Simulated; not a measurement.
The calculation used an electronic-structure code, DFT PBE, scalar-relativistic, plane waves, PAW. The final run on the 12-atom cell used 420 eV, a Γ-centred 12×12×2 mesh, 0.02 eV smearing and no spin polarisation.

Formation energies are uncorrected and count from the elements' standard states at the same level.

Q: Find a candidate trigonal semiconductor that holds Zn and 2 more elements, with a gap near 0.6 eV, a formation energy near −0.45 eV/atom and about 35 Å³ per atom, in a cell of 12 atoms. Its symmetry should be P3m1 (No. 156).

A: ZnCd₅Te₆, space group P3m1 (No. 156). Zn is surrounded by 4 Te at 2.68–2.78 Å; around Cd on its first site lie 4 Te at 2.85–2.86 Å; around Cd on its second site lie 4 Te at 2.85–2.86 Å; Te on its first site has 4 Cd at 2.85–2.86 Å; 8 more sites not described.

```
Zn Cd Te
1.0
     4.62591    0.00000    0.00000
    -2.31296    4.00616    0.00000
     0.00000    0.00000   22.73012
Zn Cd Te
1 5 6
Direct
  0.33333 0.66667 0.33297
  0.00000 0.00000 0.00326
  0.33333 0.66667 0.83369
  0.66667 0.33333 0.66411
  0.00000 0.00000 0.49453
  0.66667 0.33333 0.17301
  0.33333 0.66667 0.95943
  0.66667 0.33333 0.78985
  0.00000 0.00000 0.62026
  0.33333 0.66667 0.45085
  0.66667 0.33333 0.29904
  0.00000 0.00000 0.12900
```

The volume per atom is 35.10 Å³. The density is 5.49 g/cm³, the formation energy is −0.455 eV/atom and the gap on the 12×12×2 mesh of the 12-atom cell is 0.57 eV.

The cell was found from a structure generator's guess, not taken from experiment. Other answers may fit too; this one was computed.

These runs have no spin–orbit coupling, which can matter for Te. Kohn–Sham gaps at this level usually fall short of measured ones. The missing spin–orbit coupling can work the other way here. The reference form of Te is held partly by dispersion forces, which this level lacks. Symmetry constrained the relaxation, so the result can be a saddle point.

Wall-clock times with 12 atoms in the input, where recorded: PBE single point, 13 s; PBE cell relaxation (2 runs), 1.7 to 7.4 min each. They ran on one thread of Intel Xeon 6975P-C (Granite Rapids). Launch command: `dft run input.yaml --threads 1 --pin off --max-ram 2560MiB --backend cpu --events-out ev --progress --plain --runs-dir out`. This isn't a like-for-like benchmark. The hosts were shared with other jobs. The program was a development build.
